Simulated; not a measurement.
# MgCN2: the cost of one run

Program: an electronic-structure code. Level of theory: DFT PBEsol, scalar-relativistic, plane waves, PAW. These are calculated values, not measurements.

17 further runs of the same task are left out: 1 that didn't finish, 16 set aside as unsound or not needed.

**1. Starting point**

The structure is trigonal, space group R-3m (No. 166). Conventional cell: a = 3.262 Å, b = 3.262 Å, c = 14.146 Å, α = 90.00°, β = 90.00°, γ = 120.00°. Mg (site symmetry -3m) is surrounded by 6 N at 2.20 Å. C (site symmetry -3m) has 2 N at 1.23 Å as nearest neighbours. N (site symmetry 3m) has 1 C at 1.23 Å as nearest neighbours.

As a file:

```
Mg C N
1.0
     1.63077    0.94153    4.71540
    -1.63077    0.94153    4.71540
     0.00000   -1.88305    4.71540
Mg C N
1 1 2
Direct
  0.00000 0.00000 0.00000
  0.50000 0.50000 0.50000
  0.41310 0.41310 0.41310
  0.58690 0.58690 0.58690
```

It goes back to an entry of the Materials Project, which need not be the stable form.

It is the result of an earlier relaxation at this level (volume 10.86 Å³/atom; gap on the mesh: 3.78 eV).

**2. What is varied**

The energy is mapped over volume and the cell's shape.

First coordinate, volume per atom: 7 values from 9.56 to 12.16 Å³. Second coordinate, c/a of the conventional cell: 7 values from 3.616 to 5.203.

Nothing else is relaxed (fractional coordinates fixed). Energies count from the relaxed crystal. Points are written as (first, second).

**3. Point (11.29 Å³, 3.616)**

input.yaml reads:

```yaml
crystal:
  lattice:
    - [1.7555862132, 1.0135881728, 4.2316650083]
    - [-1.7555862132, 1.0135881728, 4.2316650083]
    - [0.0, -2.0271763456, 4.2316650083]
  atoms:
    - { symbol: Mg, position: [0.0, 0.0, 0.0] }
    - { symbol: C, position: [0.5, 0.5, 0.5] }
    - { symbol: "N", position: [0.4131014347, 0.4131014347, 0.4131014347] }
    - { symbol: "N", position: [0.5868985653, 0.5868985653, 0.5868985653] }
basis:
  ecutwfc: 520.0
kpoints:
  mp_grid: { grid: [9, 9, 9] }
hamiltonian:
  xc: pbesol
scf:
  occupations: { method: gaussian, width: 0.05 }
output:
  forces: true
  stress: true
  eigenvalues: true
```

The run is started by

```bash
> dft run input.yaml --threads 1 --pin off --max-ram 2048MiB --backend cpu --events-out ev --progress --plain --runs-dir out
```

Q: Estimate wall time and peak memory on 1 thread of Arm Neoverse V2, shared host.

About 4.1 s, with a peak of 0.36 GiB.
